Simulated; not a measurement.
# FeP: a sweep of LAPW's basis error target

One table from this session's results is given with a row withheld; the runs are named, their logs left out.

Program: an electronic-structure code. Level of theory: DFT, PBE, all-electron LAPW, scalar-relativistic. These are calculated values, not measurements.

1 further run of the same task is left out (set aside as unsound or not needed).

## The system as given

It takes space group Fm-3m (No. 225, cubic). Conventional cell: a = 4.691 Å, b = 4.691 Å, c = 4.691 Å, α = 90.00°, β = 90.00°, γ = 90.00°. Fe (site symmetry m-3m) has 6 P at 2.35 Å as nearest neighbours. Around P (site symmetry m-3m) lie 6 Fe at 2.35 Å.

As a file:

```
Fe P
1.0
     0.00000    2.34567    2.34567
     2.34567    0.00000    2.34567
     2.34567    2.34567    0.00000
Fe P
1 1
Direct
  0.00000 0.00000 0.00000
  0.50000 0.50000 0.50000
```

The cell was relaxed by PAW from a hypothetical start (rocksalt type); it needn't be the stable phase of this composition.

Atoms are numbered in the order of the input: Fe1, P2.

The first run:

The input, input.yaml:

```yaml
crystal:
  lattice:
    - [0.0, 2.3456686191, 2.3456686191]
    - [2.3456686191, 0.0, 2.3456686191]
    - [2.3456686191, 2.3456686191, 0.0]
  atoms:
    - { symbol: Fe, position: [0.0, 0.0, 0.0], spin: 3.0 }
    - { symbol: P, position: [0.5, 0.5, 0.5] }
magnetization:
  spin_polarized: true
kpoints:
  mp_grid: { grid: [13, 13, 13] }
scf:
  occupations: { method: fermi_dirac, width: 0.05 }
hamiltonian:
  xc: pbe
  pseudopotentials: { kind: all_electron, lapw: { basis_error: 0.03 } }
output:
  forces: true
  stress: true
  eigenvalues: true
```

Steps of the session up to this table: With basis error target 0.03 eV/atom; With basis error target 0.01 eV/atom; With basis error target 0.003 eV/atom; With basis error target 0.0001 eV/atom.

One of the session's tables, all rows but one given; the rest of the session is left out.

```
basis error target (eV/atom)  pressure (GPa)
                        0.03            0.24
                        0.01               ?
                       0.003            0.07
                      0.0001            0.05
```

Estimate the missing values for basis error target (eV/atom) = 0.01.

Worked estimate for «pressure (GPa)». A straight line through the neighbours (0.03, 0.24) and (0.003, 0.07) gives 0.24 + (0.07 − 0.24) × (0.01 − 0.03) / (0.003 − 0.03) = 0.11; a parabola fitted to 3 rows on both sides gives 0.12.

**Answer.** pressure (GPa): 0.12. In «pressure (GPa)» the line misses by -0.01 and the parabola by 0.00.

Energies are those extrapolated to zero smearing.

Run times: 4 timed runs behind this (inputs of 2 atoms) took 15 to 52 s of wall time each, on one thread (processor not recorded). The program was a development build.
